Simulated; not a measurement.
ZnCdSe2 as one 4-atom ordering (P3m1) on the wurtzite lattice: a single-point calculation (PBE+SOC). Cell and atoms come from a relaxation with r2SCAN.

Input file:
```yaml
crystal:
  lattice:
    - [4.1543431664, 0.0, 0.0]
    - [-2.0771715832, 3.5977667182, 0.0]
    - [0.0, 0.0, 6.8821838213]
  atoms:
    - { symbol: Zn, position: [0.3333333333, 0.6666666667, -0.0011288016] }
    - { symbol: Cd, position: [0.6666666667, 0.3333333333, 0.5058625955] }
    - { symbol: Se, position: [0.3333333333, 0.6666666667, 0.3549225747] }
    - { symbol: Se, position: [0.6666666667, 0.3333333333, 0.8903436314] }
kpoints:
  mp_grid: { grid: [12, 12, 4] }
  band_path:
    path:
      - [0.0, 0.0, 0.0]
      - [0.5, 0.0, 0.0]
      - [0.3333333333, 0.3333333333, 0.0]
      - [0.0, 0.0, 0.5]
      - [0.5, 0.0, 0.5]
      - [0.3333333333, 0.3333333333, 0.5]
    npoints: 1
hamiltonian:
  xc: pbe
scf:
  occupations: { method: fermi_dirac, width: 0.02 }
  n_extra_bands: 10
magnetization:
  noncollinear: true
  spin_orbit: true
output:
  forces: true
  stress: true
  eigenvalues: true
```

Command: `dft run input.yaml --threads 2 --pin off --max-ram 2211MiB --backend cpu --events-out ev --progress --plain --runs-dir out`.

**Question.** What wall time did it need on 2 threads of Arm Neoverse N1 (shared host), and what peak of host memory did it reach?

**Answer.** About 2.9 min, with a peak of 1.2 GiB.

Main lines of the log:
```
scf.n_extra_bands = 10 over 64 filled bands (N_el = 64.0): the run solves 74 bands
Pseudopotential: Zn, paw_fr, valence charge 12, recommended cutoff 420 eV (normal)
Pseudopotential: Cd, paw_fr, valence charge 20, recommended cutoff 420 eV (normal)
Pseudopotential: Se, paw_fr, valence charge 16, recommended cutoff 420 eV (normal)
Functional definition: PBE
Crystal: 4 atoms, lattice volume = 102.864 Å³
Basis set: ecut = 420 eV, 1985 PW (Γ)
Symmetry: 6 space group operations + 6 with time reversal
Magnetic group: BNS 156.50 (UNI 1280)
k-points: 69 of 576 (time reversal used)
Projection manifold: j_resolved (fully-relativistic pseudo-atomic orbitals)
preconditioner: auto → Resta (q_TF=auto, 2.521 Å⁻¹)  ε∞=4.6  [insulator: Δε(μ)=0.426 eV  σ=0.020 eV  ℏωp=22.0 eV]
SCF 1 converged in 11 iterations: F = -22517.290472 eV  dr2 = 1.19e-8
SCF converged after 11 iterations
Free energy (F): -22517.290472 eV
Fermi energy:    7.539803 eV
--- Forces (eV/Å), atoms counted from 1 ---
  atom   1  Zn      0.00000      0.00000    -0.03631
  atom   2  Cd      0.00000      0.00000      0.02570
  atom   3  Se      0.00000      0.00000      0.03001
  atom   4  Se      0.00000      0.00000    -0.01942
--- Stress (GPa, compression-positive) ---
        1.694084       0.000000       0.000000
        0.000000       1.694084       0.000000
        0.000000       0.000000       1.779654
  P = ⅓ Tr σ = 1.7226 GPa (17.226 kbar)
```

bands.tsv, columns around the gap (it counts bands from 0):
```tsv
# k_distance	band_54	band_55	band_56	band_57	band_58	band_59	band_60	band_61	band_62	band_63	band_64	band_65	band_66	band_67	band_68	band_69	band_70	band_71
# fermi_ev = 7.539803
# [0, 0, 0] at k_distance = 0.000000
# [0.5, 0, 0] at k_distance = 0.873206
# [0.3333333333, 0.3333333333, 0] at k_distance = 1.377352
# [0, 0, 0.5] at k_distance = 2.484162
# [0.5, 0, 0.5] at k_distance = 3.357368
# [0.3333333333, 0.3333333333, 0.5] at k_distance = 3.861514
# levels_relative_to = fermi_ev
0.000	-1.505	-1.505	-1.272	-1.272	-0.792	-0.792	-0.433	-0.433	-0.296	-0.296	0.296	0.296	1.887	1.887	5.116	5.116	5.298	5.298
0.873	-4.254	-4.254	-3.411	-3.411	-2.510	-2.510	-2.039	-2.039	-1.186	-1.186	2.531	2.531	2.991	2.991	4.212	4.212	5.845	5.845
1.377	-4.280	-4.169	-3.864	-3.805	-2.644	-2.627	-2.538	-2.537	-2.237	-2.234	3.451	3.494	4.282	4.458	4.520	4.620	6.361	6.408
2.484	-3.332	-3.332	-1.297	-1.297	-1.065	-1.065	-0.798	-0.798	-0.547	-0.547	1.651	1.651	2.471	2.471	4.783	4.783	5.406	5.406
3.357	-4.735	-4.735	-2.226	-2.226	-2.102	-2.102	-1.912	-1.912	-1.615	-1.615	2.190	2.190	2.497	2.497	3.919	3.919	4.690	4.690
3.862	-4.659	-4.565	-3.451	-3.321	-2.917	-2.845	-1.846	-1.786	-1.695	-1.638	3.053	3.100	3.239	3.313	4.975	5.044	5.557	5.610
```
In order the rows are Γ, M, K, A, L, H.

PBE+SOC gives a direct gap of 0.59 eV at Γ. The mean pressure at these positions is +1.72 GPa, compression counted positive. The largest force is 0.04 eV/Å.

Simulation only: non-magnetic, and no claim that this is the phase found in nature.
